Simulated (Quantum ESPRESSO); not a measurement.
# SnO (Pm-3m) in Quantum ESPRESSO: further runs

The runs below take SnO through phonons, energy-loss spectrum, with LDA.

All numbers are computed with Quantum ESPRESSO 7.5; they aren't measurements. Logs are shortened: lines on timing, memory, paths and dates and some standing lists are left out, and cuts for length are marked.

## Step 1: The crystal as given

The structure is cubic, space group Pm-3m (No. 221). Conventional cell: a = 3.132 Å, b = 3.132 Å, c = 3.132 Å, α = 90.00°, β = 90.00°, γ = 90.00°. Sn (site symmetry m-3m) has 8 O at 2.71 Å as nearest neighbours. Around O (site symmetry m-3m) lie 8 Sn at 2.71 Å.

The cell was built by a generator and needn't be a form met in nature.

## Step 2: Phonons, LDA, target pressure 15 GPa, at which the enthalpy is minimised

pw.in reads:

```
&CONTROL
  calculation = 'scf'
  prefix = 'pwscf'
  outdir = './tmp'
  pseudo_dir = './pseudo'
  tprnfor = .true.
  tstress = .true.
  disk_io = 'low'
/
&SYSTEM
  ibrav = 0
  nat = 2
  ntyp = 2
  ecutwfc = 84
  nbnd = 16
  occupations = 'smearing'
  smearing = 'mv'
  degauss = 0.01469973
/
&ELECTRONS
  conv_thr = 4d-10
  electron_maxstep = 120
  mixing_beta = 0.5
/
ATOMIC_SPECIES
Sn   118.7100 Sn.upf
O     15.9990 O.upf
CELL_PARAMETERS angstrom
   3.1319300000    0.0000000000    0.0000000000
   0.0000000000    3.1319300000    0.0000000000
   0.0000000000    0.0000000000    3.1319300000
ATOMIC_POSITIONS crystal
Sn     0.0000000000    0.0000000000    0.0000000000
O      0.5000000000    0.5000000000    0.5000000000
K_POINTS automatic
9 9 9 0 0 0
```

relax.in reads:

```
&CONTROL
  calculation = 'vc-relax'
  prefix = 'pwscf'
  outdir = './tmp'
  pseudo_dir = './pseudo'
  tprnfor = .true.
  tstress = .true.
  disk_io = 'low'
  nstep = 40
  forc_conv_thr = 0.0001
  etot_conv_thr = 1d-06
/
&SYSTEM
  ibrav = 0
  nat = 2
  ntyp = 2
  ecutwfc = 84
  nbnd = 16
  occupations = 'smearing'
  smearing = 'mv'
  degauss = 0.01469973
/
&ELECTRONS
  conv_thr = 4d-10
  electron_maxstep = 120
  mixing_beta = 0.5
/
&IONS
  ion_dynamics = 'bfgs'
/
&CELL
  cell_dynamics = 'bfgs'
  press = 150
  press_conv_thr = 0.2
/
ATOMIC_SPECIES
Sn   118.7100 Sn.upf
O     15.9990 O.upf
CELL_PARAMETERS angstrom
   3.1319300000    0.0000000000    0.0000000000
   0.0000000000    3.1319300000    0.0000000000
   0.0000000000    0.0000000000    3.1319300000
ATOMIC_POSITIONS crystal
Sn     0.0000000000    0.0000000000    0.0000000000
O      0.5000000000    0.5000000000    0.5000000000
K_POINTS automatic
9 9 9 0 0 0
```

scf2.in reads:

```
&CONTROL
  calculation = 'scf'
  prefix = 'pwscf'
  outdir = './tmp'
  pseudo_dir = './pseudo'
  tprnfor = .true.
  tstress = .true.
  disk_io = 'low'
/
&SYSTEM
  ibrav = 0
  nat = 2
  ntyp = 2
  ecutwfc = 84
  nbnd = 16
  occupations = 'smearing'
  smearing = 'mv'
  degauss = 0.01469973
/
&ELECTRONS
  conv_thr = 1d-13
  electron_maxstep = 120
  mixing_beta = 0.5
  startingpot = 'file'
  startingwfc = 'file'
/
ATOMIC_SPECIES
Sn   118.7100 Sn.upf
O     15.9990 O.upf
CELL_PARAMETERS angstrom
   2.9527702513    0.0000000000    0.0000000000
   0.0000000000    2.9527702513    0.0000000000
   0.0000000000    0.0000000000    2.9527702513
ATOMIC_POSITIONS crystal
Sn     0.0000000000    0.0000000000    0.0000000000
O      0.5000000000    0.5000000000    0.5000000000
K_POINTS automatic
9 9 9 0 0 0
```

ph.in reads:

```
phonons of SnO
&INPUTPH
  prefix = 'pwscf'
  outdir = './tmp'
  tr2_ph = 1d-18
  fildyn = 'dyn'
  niter_ph = 90
  alpha_mix(1) = 0.4
/
0.0000000000 0.0000000000 0.0000000000
```

dynmat.in reads:

```
&INPUT
  fildyn = 'dyn'
  asr = 'crystal'
  filout = 'dynmat.disp'
  fileig = 'dynmat.eig'
/
```

Potentials or basis: PseudoDojo 0.4.1 SR LDA standard.

Run with:

```
$ OMP_NUM_THREADS=1 pw.x -in pw.in > pw.out
$ OMP_NUM_THREADS=1 pw.x -in relax.in > relax.out
$ OMP_NUM_THREADS=1 pw.x -in scf2.in > scf2.out
$ OMP_NUM_THREADS=1 ph.x -in ph.in > ph.out
$ OMP_NUM_THREADS=1 dynmat.x -in dynmat.in > dynmat.out
```

pw.out:

```text
This program is part of the open-source Quantum ESPRESSO suite
     for quantum simulation of materials; please cite
[... 9 lines left out ...]
     --------------------
     sticks:   dense  smooth     PW     G-vecs:    dense   smooth      PW
     Sum         949     949    277                21631    21631    3431

     Using Slab Decomposition

     bravais-lattice index     =            0
     lattice parameter (alat)  =       5.9185  a.u.
     unit-cell volume          =     207.3160 (a.u.)^3
     number of atoms/cell      =            2
     number of atomic types    =            2
     number of electrons       =        20.00
     number of Kohn-Sham states=           16
     kinetic-energy cutoff     =      84.0000  Ry
     charge density cutoff     =     336.0000  Ry
     scf convergence threshold =      4.0E-10
     mixing beta               =       0.5000
     number of iterations used =            8  plain     mixing
     Exchange-correlation= SLA  PW   NOGX NOGC
                           (   1   4   0   0   0   0   0)

     celldm(1)=   5.918490  celldm(2)=   0.000000  celldm(3)=   0.000000
     celldm(4)=   0.000000  celldm(5)=   0.000000  celldm(6)=   0.000000

     crystal axes: (cart. coord. in units of alat)
               a(1) = (   1.000000   0.000000   0.000000 )
               a(2) = (   0.000000   1.000000   0.000000 )
               a(3) = (   0.000000   0.000000   1.000000 )

     reciprocal axes: (cart. coord. in units 2 pi/alat)
               b(1) = (  1.000000  0.000000  0.000000 )
               b(2) = (  0.000000  1.000000  0.000000 )
               b(3) = (  0.000000  0.000000  1.000000 )

     PseudoPot. # 1 for Sn read from file:
     Sn.upf
     Pseudo is Norm-conserving + core correction, Zval = 14.0
     Generated using ONCVPSP code by D. R. Hamann
     Using radial grid of 1608 points,  6 beta functions with:
                l(1) =   0
                l(2) =   0
                l(3) =   1
                l(4) =   1
                l(5) =   2
                l(6) =   2

     PseudoPot. # 2 for O  read from file:
     O.upf
     Pseudo is Norm-conserving + core correction, Zval =  6.0
     Generated using ONCVPSP code by D. R. Hamann
     Using radial grid of  926 points,  5 beta functions with:
                l(1) =   0
                l(2) =   0
                l(3) =   1
                l(4) =   1
                l(5) =   2

     atomic species   valence    mass     pseudopotential
     Sn               14.00   118.71000     Sn( 1.00)
     O                 6.00    15.99900     O ( 1.00)

     48 Sym. Ops., with inversion, found

   Cartesian axes

     site n.     atom                  positions (alat units)
         1        Sn     tau(   1) = (   0.0000000   0.0000000   0.0000000  )
         2        O      tau(   2) = (   0.5000000   0.5000000   0.5000000  )

     number of k points=    35  Marzari-Vanderbilt smearing, width (Ry)=  0.0147
                       cart. coord. in units 2pi/alat
        k(    1) = (   0.0000000   0.0000000   0.0000000), wk =   0.0027435
        k(    2) = (   0.0000000   0.0000000   0.1111111), wk =   0.0164609
        k(    3) = (   0.0000000   0.0000000   0.2222222), wk =   0.0164609
        k(    4) = (   0.0000000   0.0000000   0.3333333), wk =   0.0164609
        k(    5) = (   0.0000000   0.0000000   0.4444444), wk =   0.0164609
        k(    6) = (   0.0000000   0.1111111   0.1111111), wk =   0.0329218
[... 27 lines left out ...]
        k(   34) = (   0.3333333   0.4444444   0.4444444), wk =   0.0658436
        k(   35) = (   0.4444444   0.4444444   0.4444444), wk =   0.0219479

     Dense  grid:    21631 G-vectors     FFT dimensions: (  36,  36,  36)

     Initial potential from superposition of free atoms

     starting charge      19.9988, renormalised to      20.0000
     Starting wfcs are   13 randomized atomic wfcs +    3 random wfcs

     Self-consistent Calculation

     iteration #  1     ecut=    84.00 Ry     beta= 0.50
     Davidson diagonalization with overlap
     ethr =  1.00E-02,  avg # of iterations =  4.5

     total energy              =    -189.84500364 Ry
     estimated scf accuracy    <       0.57696666 Ry

     iteration #  2     ecut=    84.00 Ry     beta= 0.50
     Davidson diagonalization with overlap
     ethr =  2.88E-03,  avg # of iterations =  2.0

     total energy              =    -189.92397683 Ry
     estimated scf accuracy    <       0.94191062 Ry

     iteration #  3     ecut=    84.00 Ry     beta= 0.50
     Davidson diagonalization with overlap
     ethr =  2.88E-03,  avg # of iterations =  1.9

     negative rho (up, down):  2.347E-06 0.000E+00

     WARNING: integrated charge=    20.00306169, expected=    20.00000000

     total energy              =    -190.08684067 Ry
     estimated scf accuracy    <       0.01465684 Ry

     iteration #  4     ecut=    84.00 Ry     beta= 0.50
     Davidson diagonalization with overlap
     ethr =  7.33E-05,  avg # of iterations =  2.1

     WARNING: integrated charge=    20.00091104, expected=    20.00000000

     total energy              =    -190.07214627 Ry
     estimated scf accuracy    <       0.10646733 Ry

     iteration #  5     ecut=    84.00 Ry     beta= 0.50
     Davidson diagonalization with overlap
     ethr =  7.33E-05,  avg # of iterations =  2.2

     WARNING: integrated charge=    20.00471941, expected=    20.00000000

     total energy              =    -190.08512318 Ry
     estimated scf accuracy    <       0.00127010 Ry

     iteration #  6     ecut=    84.00 Ry     beta= 0.50
     Davidson diagonalization with overlap
     ethr =  6.35E-06,  avg # of iterations =  1.7

     WARNING: integrated charge=    19.99981152, expected=    20.00000000

     total energy              =    -190.09105630 Ry
     estimated scf accuracy    <       0.00000522 Ry

     iteration #  7     ecut=    84.00 Ry     beta= 0.50
     Davidson diagonalization with overlap
     ethr =  2.61E-08,  avg # of iterations =  3.2

     WARNING: integrated charge=    19.99822378, expected=    20.00000000

     total energy              =    -190.09104954 Ry
     estimated scf accuracy    <       0.00003364 Ry

     iteration #  8     ecut=    84.00 Ry     beta= 0.50
     Davidson diagonalization with overlap
     ethr =  2.61E-08,  avg # of iterations =  2.1
[... 6 lines left out ...]
     iteration #  9     ecut=    84.00 Ry     beta= 0.50
     Davidson diagonalization with overlap
     ethr =  9.25E-09,  avg # of iterations =  1.9

     WARNING: integrated charge=    19.99982898, expected=    20.00000000

     total energy              =    -190.09105606 Ry
     estimated scf accuracy    <       0.00000005 Ry

     iteration # 10     ecut=    84.00 Ry     beta= 0.50
     Davidson diagonalization with overlap
     ethr =  2.38E-10,  avg # of iterations =  2.0

     WARNING: integrated charge=    20.00000893, expected=    20.00000000

     total energy              =    -190.09105607 Ry
     estimated scf accuracy    <          5.7E-09 Ry

     iteration # 11     ecut=    84.00 Ry     beta= 0.50
     Davidson diagonalization with overlap
     ethr =  2.83E-11,  avg # of iterations =  2.0

     WARNING: integrated charge=    20.00000235, expected=    20.00000000

     total energy              =    -190.09105606 Ry
     estimated scf accuracy    <          7.7E-09 Ry

     iteration # 12     ecut=    84.00 Ry     beta= 0.50
     Davidson diagonalization with overlap
     ethr =  2.83E-11,  avg # of iterations =  1.2

     End of self-consistent calculation

          k = 0.0000 0.0000 0.0000 (  2721 PWs)   bands (ev):

   -10.4291 -10.4291 -10.0738 -10.0738 -10.0738  -6.4716   3.6475   8.6912
     8.6912   8.6912  18.9296  18.9296  18.9296  19.1500  19.1500  29.7537

          k = 0.0000 0.0000 0.1111 (  2689 PWs)   bands (ev):

   -10.4272 -10.3991 -10.0843 -10.0843 -10.0729  -6.3963   3.5010   8.7189
     8.7705   8.7705  16.9293  18.8581  18.8581  19.3024  21.1861  30.2336

          k = 0.0000 0.0000 0.2222 (  2697 PWs)   bands (ev):

   -10.4226 -10.3231 -10.1108 -10.1108 -10.0707  -6.1947   3.1088   8.8781
     8.9792   8.9792  14.9151  18.6477  18.6477  19.7619  23.3703  26.9963

          k = 0.0000 0.0000 0.3333 (  2717 PWs)   bands (ev):

   -10.4173 -10.2366 -10.1407 -10.1407 -10.0681  -5.9435   2.6298   9.2324
     9.2324   9.2847  13.1244  18.3564  18.3564  20.5357  24.8623  25.5282

          k = 0.0000 0.0000 0.4444 (  2718 PWs)   bands (ev):

   -10.4138 -10.1801 -10.1601 -10.1601 -10.0665  -5.7643   2.2991   9.4084
     9.4084   9.8973  11.7789  18.1364  18.1364  21.6325  23.0802  27.3868

          k = 0.0000 0.1111 0.1111 (  2686 PWs)   bands (ev):

   -10.4115 -10.3827 -10.0964 -10.0841 -10.0825  -6.3211   3.4102   8.3022
     8.8439   9.2414  16.9210  17.0211  18.8188  20.4273  22.0898  27.9811

          k = 0.0000 0.1111 0.2222 (  2713 PWs)   bands (ev):

   -10.4017 -10.3113 -10.1269 -10.1096 -10.0808  -6.1209   3.1372   8.0666
     9.0360   9.7299  14.8998  17.0178  18.6919  20.9841  24.0930  26.2605

          k = 0.0000 0.1111 0.3333 (  2699 PWs)   bands (ev):

   -10.3957 -10.2248 -10.1610 -10.1392 -10.0780  -5.8731   2.7580   8.1357
     9.2674  10.2151  13.0690  17.0357  18.4968  21.5700  24.7257  26.2752

          k = 0.0000 0.1111 0.4444 (  2705 PWs)   bands (ev):

   -10.3921 -10.1830 -10.1679 -10.1584 -10.0761  -5.6972   2.4758   8.3538
     9.4270  10.7736  11.6670  17.0167  18.3391  22.2341  23.6701  27.2549
[... 101 lines left out ...]
          k = 0.2222 0.3333 0.4444 (  2685 PWs)   bands (ev):

   -10.2769 -10.2029 -10.1940 -10.1745 -10.0592  -5.2210   4.5747   6.7694
     8.6178   9.1589  13.1699  13.4507  16.8195  21.9305  23.6715  24.7017

          k = 0.2222 0.4444 0.4444 (  2690 PWs)   bands (ev):

   -10.3073 -10.1968 -10.1953 -10.1739 -10.0144  -5.1280   5.6161   6.4685
     7.8348   8.7654  13.2016  13.3734  16.4430  21.3221  24.0876  24.1131

          k = 0.3333 0.3333 0.3333 (  2692 PWs)   bands (ev):

   -10.2462 -10.2138 -10.2138 -10.1092 -10.1092  -5.2158   4.7917   7.6124
     7.6124   9.7024  12.9913  12.9913  15.5694  23.2064  23.4246  23.4246

          k = 0.3333 0.3333 0.4444 (  2690 PWs)   bands (ev):

   -10.2651 -10.2377 -10.2119 -10.1075 -10.0463  -5.1376   5.4230   7.1494
     8.1479   9.2177  12.2418  12.7436  15.2575  22.5446  23.1427  23.8706

          k = 0.3333 0.4444 0.4444 (  2695 PWs)   bands (ev):

   -10.2814 -10.2371 -10.2351 -10.0758 -10.0125  -5.0819   6.4355   7.1712
     8.1849   8.5335  12.0621  12.2526  14.1297  22.4262  23.5099  23.5497

          k = 0.4444 0.4444 0.4444 (  2686 PWs)   bands (ev):

   -10.2669 -10.2608 -10.2608 -10.0112 -10.0112  -5.0510   7.3501   7.8291
     7.8291   9.0119  11.3324  11.3324  12.4036  23.1408  23.3364  23.3364

     the Fermi energy is    10.9883 ev

!    total energy              =    -190.09105606 Ry
     estimated scf accuracy    <          9.9E-11 Ry
     smearing contrib. (-TS)   =       0.00049866 Ry
     internal energy E=F+TS    =    -190.09155473 Ry

     The total energy is F=E-TS. E is the sum of the following terms:
     one-electron contribution =     -39.47634320 Ry
     hartree contribution      =      34.88804866 Ry
     xc contribution           =     -51.52005399 Ry
     ewald contribution        =    -133.98320620 Ry

     convergence has been achieved in  12 iterations

     Forces acting on atoms (cartesian axes, Ry/au):

     atom    1 type  1   force =     0.00000000    0.00000000    0.00000000
     atom    2 type  2   force =     0.00000000    0.00000000    0.00000000

     Total force =     0.000000     Total SCF correction =     0.000000

     Computing stress (Cartesian axis) and pressure

          total   stress  (Ry/bohr**3)                   (kbar)     P=      -82.31
  -0.00055952   0.00000000   0.00000000          -82.31        0.00        0.00
   0.00000000  -0.00055952   0.00000000            0.00      -82.31        0.00
   0.00000000   0.00000000  -0.00055952            0.00        0.00      -82.31

=------------------------------------------------------------------------------=
   JOB DONE.
=------------------------------------------------------------------------------=
```

It took 3.2 min on 1 thread of Intel Xeon 6975P-C (Granite Rapids), shared host; peak memory 0.07 GiB.

Results:

- Free energy: -2586.2706 eV
- Relaxed volume: 12.87 Å³/atom
- Relaxed cell: a = 2.953 Å, b = 2.953 Å, c = 2.953 Å, α = 90.00°, β = 90.00°, γ = 90.00°
- Space group after relaxing (to 0.05 Å): Pm-3m (No. 221)
- Pressure after relaxing: 15.0 GPa
- Band gap on the k mesh: none (metal or under the smearing width)
- Highest phonon frequency at Γ: -2 cm⁻¹
- Most unstable mode: 255i cm⁻¹

Step by step:
```
step  energy change (eV)  largest force (eV/Å)  pressure (GPa)  volume (Å³)
   1              0.0000                0.0000           -8.23        30.72
   2             -0.0439                0.0000            5.71        27.22
   3              0.0949                0.0000           18.29        25.31
   4              0.0461                0.0000           14.72        25.78
   5              0.0496                0.0000           14.99        25.75
   6              0.0497                0.0000           15.00        25.74
```

Final structure:
```yaml
crystal:
  lattice:
    - [2.95277, 0.00000, 0.00000]
    - [0.00000, 2.95277, 0.00000]
    - [0.00000, 0.00000, 2.95277]
  atoms:
    - { symbol: Sn, position: [0.00000, 0.00000, 0.00000] }
    - { symbol: O, position: [0.50000, 0.50000, 0.50000] }
```

Levels at points of the mesh, in eV from the Fermi level:
```
           k point  band 6  band 7  band 8  band 9  band 10  band 11  band 12  band 13  band 14  band 15
(0.00, 0.00, 0.00)  -19.12   -7.38   -3.25   -3.25    -3.25     8.33     8.33     9.30     9.30     9.30
```

Phonon frequencies in cm⁻¹ (negative: imaginary):
| q point | frequencies |
| --- | --- |
| (0.000, 0.000, 0.000) | -255 -255 -255 -2 -2 -2 |

Optical modes at Γ, degenerate ones joined:
```tsv
cm⁻¹	components	symmetry	active in
255i	3	T1u	IR
```

Caveat: the mesh is thin for the phonons of a metal; some modes are imaginary; the volume moved by over 15 % at a fixed basis, so the end points are rough; the cell is more than 3 GPa from zero pressure, which shifts response properties.

(Continued in part 2 of 2.)
